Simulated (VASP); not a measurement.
# BeSe in VASP 6.6.1, relaxation

INCAR

```
SIGMA = 0.02
ENCUT = 600
LCHARG = .FALSE.
LASPH = .TRUE.
ISIF = 3
EDIFFG = -5E-3
NELM = 120
PREC = Accurate
GGA = PE
LREAL = .TRUE.
EDIFF = 1E-7
IBRION = 2
LWAVE = .FALSE.
NBANDS = 11
ISMEAR = -1
NSW = 40
```

KPOINTS

```
KPOINTS created by Atomic Simulation Environment
0
Gamma
8 8 8
0 0 0
```

POSCAR

```
Be Se
 1.0000000000000000
     0.0000000000000000    2.3923085754000000    2.3923085754000000
     2.3923085754000000    0.0000000000000000    2.3923085754000000
     2.3923085754000000    2.3923085754000000    0.0000000000000000
 Be  Se
   1   1
Cartesian
  0.0000000000000000  0.0000000000000000  0.0000000000000000
  1.1961542877000000  1.1961542877000000  1.1961542877000000
```

The recommended PBE PAW datasets give the neutral cell 8 valence electrons.

Command

```
mpirun -np 1 vasp_std
```

How does this run end, and what does it give?

It converged. Results: relaxed cell vector lengths 3.675, 3.675, 3.675 Å; relaxed cell volume 35.09 Å³.

OSZICAR

```
N       E                     dE             d eps       ncg     rms          rms(c)
DAV:   1     0.261259517457E+02    0.26126E+02   -0.44536E+03   638   0.722E+02
DAV:   2    -0.728902494292E+01   -0.33415E+02   -0.31898E+02   808   0.126E+02
DAV:   3    -0.858702918425E+01   -0.12980E+01   -0.12959E+01   829   0.245E+01
DAV:   4    -0.859159026921E+01   -0.45611E-02   -0.45605E-02   744   0.162E+00
DAV:   5    -0.859160211284E+01   -0.11844E-04   -0.11843E-04   825   0.869E-02    0.456E+00
DAV:   6    -0.837591272441E+01    0.21569E+00   -0.14232E-01   828   0.222E+00    0.275E+00
DAV:   7    -0.829916598861E+01    0.76747E-01   -0.17779E-01   862   0.234E+00    0.425E-01
DAV:   8    -0.830048702432E+01   -0.13210E-02   -0.55019E-03   698   0.481E-01    0.123E-01
DAV:   9    -0.830072851093E+01   -0.24149E-03   -0.39321E-04   787   0.127E-01    0.216E-02
DAV:  10    -0.830072693045E+01    0.15805E-05   -0.27188E-05   757   0.272E-02    0.144E-02
...
DAV:   6    -0.885235727622E+01   -0.41777E-07   -0.13453E-07   683   0.242E-03
   5 F= -.88523573E+01 E0= -.88523573E+01  d E =-.551627E+00
       N       E                     dE             d eps       ncg     rms          rms(c)
DAV:   1    -0.885282013112E+01   -0.46290E-03   -0.67102E-03   697   0.413E-01    0.102E-01
DAV:   2    -0.885251762987E+01    0.30250E-03   -0.62855E-04   731   0.113E-01    0.378E-02
DAV:   3    -0.885247220430E+01    0.45426E-04   -0.22839E-04   707   0.662E-02    0.214E-02
DAV:   4    -0.885247112472E+01    0.10796E-05   -0.54174E-06   689   0.131E-02    0.120E-02
DAV:   5    -0.885247100249E+01    0.12222E-06   -0.16957E-06   758   0.701E-03    0.383E-03
DAV:   6    -0.885247097950E+01    0.22990E-07   -0.24510E-08   364   0.106E-03
   6 F= -.88524710E+01 E0= -.88524710E+01  d E =-.113703E-03
```

| ionic step | ΔE (meV/atom) | volume (Å³) | largest force (eV/Å) | pressure (GPa) | electronic steps |
| --- | --- | --- | --- | --- | --- |
| 1 | 0.0 | 27.38 | 0.000 | 28.95 | 12 |
| 2 | -240.1 | 38.40 | 0.000 | -5.46 | 11 |
| 3 | -275.7 | 34.76 | 0.000 | 0.24 | 10 |
| 4 | -275.8 | 34.92 | 0.000 | 0.16 | 6 |
| 5 | -275.8 | 35.23 | 0.000 | -0.25 | 6 |
| 6 | -275.9 | 35.09 | 0.000 | -0.02 | 6 |

These settings aren't sound, so the numbers aren't properties of the crystal. The volume moved far on the plane waves of the start cell, so a restart from CONTCAR is due.

On sound settings the PBE relaxation ends at 34.78 Å³.

Run time: the VASP run behind this (2 atoms in its input) took 73 s of wall time on one MPI rank of Intel Xeon Platinum 8488C. The host was shared with other jobs, which can slow a run.
